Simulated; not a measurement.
**Is this SiO₂ structure stable?**

The structure comes from a generated guess, relaxed at this level; another structure or a mixture of phases may lie lower.

Method: DFT PBE+D3(BJ), scalar-relativistic, plane waves, PAW. Plane waves to 420 eV, a 12×12×1 mesh through Γ for the 6-atom cell and 0.02 eV Gaussian smearing; no spin polarisation.

Only a and b repeat, and vacuum parts the sheet from its images along c.

```
CELL_PARAMETERS angstrom
2.68753 0.00000 0.00000
-1.34376 2.32748 0.00000
0.00000 0.00000 37.22345
ATOMIC_POSITIONS crystal
Si 0.56234 0.12468 0.21975
Si 0.56346 0.12691 0.34420
O 0.89570 0.79141 0.24435
O 0.22902 0.45803 0.19509
O 0.89681 0.79363 0.36885
O 0.23013 0.46026 0.31959
```

The zero of energy is the elements' standard structures at the same level (O₂ as a molecule); no fitted shifts are applied.

Problem. These tests were run: energy against the elements; phonons at Γ. What do they show?

Solution.

```csv
test,result
energy against the elements,−2.511 eV/atom
phonons at Γ,lowest optical mode 21 cm⁻¹
```

It fails none of these tests. Whether a mixture of other phases lies lower isn't tested here. Phonons away from Γ weren't computed.

The run for the phonons used a 12×12×1 k mesh.

Run times: 4 of the runs behind this took 8 s to 9.3 min of wall time each, on one thread of Intel Xeon 6975P-C (Granite Rapids) or Intel Xeon Platinum 8259CL (Skylake/Cascade Lake). The hosts were shared with other jobs. The program was a development build.
